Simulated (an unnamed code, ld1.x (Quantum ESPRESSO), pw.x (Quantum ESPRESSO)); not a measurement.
# From atom to crystal: PAW potential for scandium (Sc)

```json
{
 "Element": "scandium",
 "Generator": "ld1.x (Quantum ESPRESSO) 7.5",
 "Type": "PAW",
 "Functional": "LDA (PW92)",
 "Relativity": "scalar-relativistic",
 "Frozen core": "[Ar]",
 "Valence charge": "3",
 "Reference configuration": "3d1 4s1.5 4p0 (charge +0.5)",
 "Partial waves": "4s (bound): rcut 2.40, rcutus 3.10 bohr; 4s channel at 0.05 Ry: rcut 2.40, rcutus 3.10 bohr; 4p (bound, empty): rcut 2.85, rcutus 3.65 bohr; 4p channel at 4 Ry: rcut 2.85, rcutus 3.65 bohr; 3d (bound): rcut 1.80, rcutus 2.15 bohr; 3d channel at 0.6 Ry: rcut 1.80, rcutus 2.15 bohr",
 "Local potential": "all-electron potential smoothed inside 3.10 bohr (lloc = -1)",
 "Core correction": "a·sin(br)/r model core, default radius (core density twice the valence density)",
 "Augmentation charge": "GAUSS, radius 1.60 bohr"
}
```

Crystal test: bcc Sc in pw.x 7.5, no spin, 13³ k-points, Fermi–Dirac smearing 0.01 Ry, cutoffs 40/320 Ry. The reference is all-electron LAPW (unnamed code) with the same functional, mesh and smearing; V0 and B0 come from Birch–Murnaghan fits to the pressures at five volumes. Errors are pseudo minus all-electron; Δ is the rms difference of the E(V) curves that follow from these fits, minima aligned, over ±6 % about the mean V0. Mesh and smearing are coarse, so the numbers serve the comparison and aren't converged zero-temperature values; the lattice is a test structure that the element need not adopt.

All-electron: a0 = 3.574 Å (V0 = 22.83 Å³/atom), B0 = 58.1 GPa.

**Question.** How far does the potential miss the all-electron equation of state?

**Answer.** mean pressure error (GPa): +1.03; a0 (Å): 3.592; a0 error (%): +0.50; B0 error (%): +9.9; Δ (meV/atom): 4.8. The largest radius (3.65 bohr) exceeds half the bond length (2.92 bohr), so the spheres overlap, which is one possible source of error among others. This is a poor potential for the solid. Atomic configuration tests: test run stopped at test 5 of 9 (negative rho).

| V (Å³/atom) | P all-electron (GPa) | P pseudo (GPa) |
| --- | --- | --- |
| 21.672 | 3.26 | 4.79 |
| 22.243 | 1.56 | 2.80 |
| 22.813 | 0.03 | 1.02 |
| 23.383 | -1.35 | -0.57 |
| 23.954 | -2.60 | -2.00 |

**Question.** At the middle volume, how do free energy and pressure move when the wave cutoff is lowered (ecutrho held at 320 Ry)?

**Answer.**

```
cutoff (Ry)  shift of F (meV/atom)  shift of P (GPa)
         18                  +45.5             -0.02
         24                  +34.7             +0.33
         32                   +7.5             -0.28
```

The run at the middle volume (84 k-points, 9 iterations) took about 11 s on one core of a shared host (Intel(R) Xeon(R) Platinum 8175M CPU @ 2.50GHz, 48 threads, 185 GiB, load 31).
